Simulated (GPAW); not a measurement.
Crystal: AlCl.

```
Al Cl
1.0
     0.00000    2.84863    2.84863
     2.84863    0.00000    2.84863
     2.84863    2.84863    0.00000
Al Cl
1 1
Direct
  0.50000 0.50000 0.50000
  0.00000 0.00000 0.00000
```

The cell was built by a generator and needn't be a form met in nature.

- Program: GPAW 26.7.0
- Task: relaxation of cell and atoms
- Functional: LDA
- Potentials or basis: the program's PAW data sets (release 1.2.1) made for this functional
- Cutoff: 600 eV
- Basis: pw
- k mesh: 8 × 8 × 8
- Occupations: fermi-dirac, width 0.05 eV
- Spin: no spin polarisation

At the start: pressure 2.2 GPa; volume 23.12 Å³/atom.

**Question.** How do energy, volume and symmetry change on relaxing?

**Answer.** Over 3 steps the energy falls by 12.4 meV/atom and the volume is 24.78 Å³/atom (+7.2 %); space group Fm-3m (No. 225, to 0.05 Å).

The path:
```csv
step,energy change (eV),largest force (eV/Å),pressure (GPa),volume (Å³)
1,0.0000,0.0000,2.25,46.23
2,-0.0045,0.0000,2.01,46.55
3,-0.0248,0.0000,0.11,49.56
```

Final structure:
```
CELL_PARAMETERS angstrom
0.00000 2.91536 2.91536
2.91536 0.00000 2.91536
2.91536 2.91536 0.00000
ATOMIC_POSITIONS crystal
Al 0.50000 0.50000 0.50000
Cl 0.00000 0.00000 0.00000
```

Caveat: the real-space grid changes only in steps as the cell moves.

Run time: the LDA cell relaxation behind this (2 atoms in its input) took 37 s of wall time on one thread of Arm Neoverse V1. The host was shared with other jobs, which can slow a run.
